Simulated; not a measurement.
All numbers below come from DFT PBE, scalar-relativistic, plane waves, PAW. Settings: cutoff 420 eV, Γ-centred meshes spaced at most about 0.3 Å⁻¹, and about 0.25 Å⁻¹ or finer for metals (2π included), Gaussian smearing. Spin is collinear in cells that carry moments; the others ran without spin or lost their moments.

Each guess is relaxed in cell and atoms at zero pressure, on a coarse mesh first where it starts far from rest and then on a converged one. The steps can't lower the symmetry of the start, but it can rise. Energies are static (0 K, no zero-point motion).

Two unrelaxed guesses for C₃N₂:

Guess 1.

```
C N
1.0
     1.52854    0.88250    7.04343
    -1.52854    0.88250    7.04343
     0.00000   -1.76501    7.04343
C N
3 2
Direct
  0.00000 0.00000 0.00000
  0.21170 0.21170 0.21170
  0.78830 0.78830 0.78830
  0.40080 0.40080 0.40080
  0.59920 0.59920 0.59920
```

Guess 2.

```
C N
1.0
     3.50685    0.00000    0.00000
     0.00000    4.31409    0.00000
     0.00000    0.00000    5.20072
C N
3 2
Direct
  0.00000 0.00000 0.50000
  0.50000 0.00000 0.00000
  0.00000 0.00000 0.00000
  0.50000 0.50000 0.50000
  0.50000 0.00000 0.50000
```

Task: Do they relax into the same structure? If not, which is lower?

Result: No. Guess 1 ends lower, by 274 meV/atom. Guess 1: R-3m at 11.4 Å³/atom → R-3m at 8.9 Å³/atom; Guess 2: Pmmm at 15.7 Å³/atom → Pmmm at 25.3 Å³/atom. Counting N atoms around C (those within 1.25 times the shortest such distance or 1.15 times the sum of covalent radii; the shortest distance is added where it is long for a bond; a slash parts the counts of unlike sites), the end of guess 1 has C 3/6 from 3.0 Å and the end of guess 2 has C 2/4 from 4.0 Å/2+4 from 3.8 Å. The end of guess 2 holds C–C chains (shortest 1.25 Å); in the end of guess 1 the shortest C–C distance is 2.34 Å. End of guess 1. Conventional cell: a = 2.339 Å, c = 28.250 Å. Around C on a site of symmetry -3m lie 6 C at 2.34 Å (long contacts); C on a site of symmetry 3m has 3 N at 1.39 Å; N has 3 C at 1.39 Å. End of guess 2. Conventional cell: a = 2.502 Å, b = 6.649 Å, c = 7.609 Å. Around C on its first site lie 2 N at 1.25 Å; C on its second site is surrounded by 2 C at 1.25 Å; N on its first site is surrounded by 2 C at 1.25 Å; 2 more sites not described.

Ends held by symmetry can be saddle points. Neither end is the lowest form computed: that has space group P-3m1 (No. 164) and lies 0.44 eV/atom below the better end. Even the lowest of the cells shown lies +1.59 eV/atom against the elements. Weakly bound directions are ill-defined at this level, which has no dispersion term (R-3m, Pmmm), and this can change margins and order among such cells. Another magnetic order may lie lower. Some candidate types were left out of the draw beforehand, so a known form may be missing.
